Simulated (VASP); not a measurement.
Runs of VASP 6.6.1 on Ir. The structure is cubic, space group Pm-3m (No. 221). Conventional cell: a = 2.570 Å, b = 2.570 Å, c = 2.570 Å, α = 90.00°, β = 90.00°, γ = 90.00°. Around Ir (site symmetry m-3m) lie 6 Ir at 2.57 Å. This isn't the form of Ir at room conditions, which is fcc.

```tsv
task	cell	smearing	gap on the mesh (eV)	pressure (GPa)
single point	as given	fermi-dirac 0.15 eV	none	0.7
single point	as given	gaussian 0.05 eV	none	0.1
single point	as given	fermi-dirac 0.28 eV	none	(a)
electric field gradients	z stretched by +4 % at fixed volume, PAW files	fermi-dirac 0.05 eV	none	1.8
```

Alike in all rows: level PBE; potentials or basis VASP PAW PBE potentials, release 64 (Ir); no spin polarisation; k mesh 14 × 14 × 14; cutoff (eV) 520.

Task: Fill in the values left out.

Result: (a) 2.7.

A k mesh can miss the band edges, and the runs leave out spin-orbit coupling on Ir.

A gap of «none» marks a metal or a gap under the smearing width.

Run times: 4 timed runs behind this needed 8.5 to 21 s of wall time each, on one MPI rank of AMD EPYC 9R45 (Zen 5). Launch command: `mpirun -np 1 vasp_std > vasp.out`. The hosts were shared with other jobs, which can slow a run.
